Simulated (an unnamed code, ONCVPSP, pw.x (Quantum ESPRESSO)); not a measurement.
# What a changed setting does to a pw.x run (bcc Hf)

Potential: optimised norm-conserving Vanderbilt (ONCV), ONCVPSP 4.0.1.1 (patched build), PBEsol; core [Kr] 4d10 4f14, reference 5s2 5p6 5d2 6s2; waves: 5s+6s: rc 1.70 bohr, ncon 4, nbas 7, qcut 5.5 1/bohr, 2 projectors; 5p: rc 2.05 bohr, ncon 4, nbas 9, qcut 6.7 1/bohr, 2 projectors, debl 1 Ha; 5d: rc 2.80 bohr, ncon 4, nbas 8, qcut 5 1/bohr, 2 projectors, debl 2.5 Ha; local part: polynomial inside 1.30 bohr (lpopt 5, dvloc0 1.5 Ha); core correction: none. In the p channel the program set the typed energies aside and used -1.308, 0.250 Ha.

The reference run (k-mesh 13³, cutoffs 90/360 Ry, Fermi–Dirac 0.01 Ry, mixing_beta 0.4, conv_thr 1e-9, no spin) gives -0.67 GPa at 21.370 Å³/atom, where all-electron LAPW gives 0.10 GPa. This run, with its own iteration cap, changes occupations to fixed, a wrong or extreme entry chosen on purpose.

```
&control
  calculation='scf', prefix='x', pseudo_dir='./', outdir='./tmp', tstress=.true., disk_io='none'
/
&system
  ibrav=0, nat=1, ntyp=1, ecutwfc=90, ecutrho=360, nbnd=14,
  occupations='fixed'
/
&electrons
  conv_thr=1e-09, mixing_beta=0.4, electron_maxstep=70
/
ATOMIC_SPECIES
Hf 1.0 Hf.UPF
CELL_PARAMETERS angstrom
  -1.74816133 1.74816133 1.74816133
  1.74816133 -1.74816133 1.74816133
  1.74816133 1.74816133 -1.74816133
ATOMIC_POSITIONS crystal
Hf 0.0000 0.0000 0.0000
K_POINTS automatic
13 13 13 0 0 0
```

```bash
pw.x < Hf.scf.in > Hf.scf.out
```

**Question.** How does the run end?

**Answer.** It does not reach self-consistency within its iteration cap.

```
Message from routine setup:
     using ibrav=0 with symmetry is DISCOURAGED, use correct ibrav instead
     lattice parameter (alat)  =       5.7219  a.u.
     unit-cell volume          =     144.2119 (a.u.)^3
     number of electrons       =        12.00
     number of Kohn-Sham states=           14
     kinetic-energy cutoff     =      90.0000  Ry
     charge density cutoff     =     360.0000  Ry
     scf convergence threshold =      1.0E-09
     Exchange-correlation= PBESOL
     number of k points=    84
     iteration #  1     ecut=    90.00 Ry     beta= 0.40
     total energy              =     -99.38138026 Ry
     estimated scf accuracy    <       0.00927837 Ry
     iteration #  2     ecut=    90.00 Ry     beta= 0.40
     total energy              =     -99.38120970 Ry
     estimated scf accuracy    <       0.00157189 Ry
     iteration #  3     ecut=    90.00 Ry     beta= 0.40
     total energy              =     -99.38145149 Ry
     estimated scf accuracy    <       0.00005649 Ry
     iteration #  4     ecut=    90.00 Ry     beta= 0.40
     total energy              =     -99.38145727 Ry
     estimated scf accuracy    <       0.00001765 Ry
     iteration #  5     ecut=    90.00 Ry     beta= 0.40
     total energy              =     -99.38145756 Ry
     estimated scf accuracy    <       0.00000146 Ry
     iteration #  6     ecut=    90.00 Ry     beta= 0.40
     total energy              =     -99.38145793 Ry
     estimated scf accuracy    <       0.00001022 Ry
     [... 58 iterations left out ...]
     iteration # 65     ecut=    90.00 Ry     beta= 0.40
     total energy              =     -99.38145828 Ry
     estimated scf accuracy    <       0.00000316 Ry
     iteration # 66     ecut=    90.00 Ry     beta= 0.40
     total energy              =     -99.38145827 Ry
     estimated scf accuracy    <       0.00000333 Ry
     iteration # 67     ecut=    90.00 Ry     beta= 0.40
     total energy              =     -99.38145832 Ry
     estimated scf accuracy    <       0.00000325 Ry
     iteration # 68     ecut=    90.00 Ry     beta= 0.40
     total energy              =     -99.38145825 Ry
     estimated scf accuracy    <       0.00000352 Ry
     iteration # 69     ecut=    90.00 Ry     beta= 0.40
     total energy              =     -99.38145738 Ry
     estimated scf accuracy    <       0.00000319 Ry
     iteration # 70     ecut=    90.00 Ry     beta= 0.40
     total energy              =     -99.38145863 Ry
     estimated scf accuracy    <       0.00000569 Ry
     convergence NOT achieved after  70 iterations: stopping
     Message from routine punch:
     Nothing written, as per user request (disk_io='none')
```

The run took about 92 s on one core of a shared host (Intel(R) Xeon(R) 6975P-C, 192 threads, 756 GiB, load 78).

Quantum ESPRESSO was version 7.5.
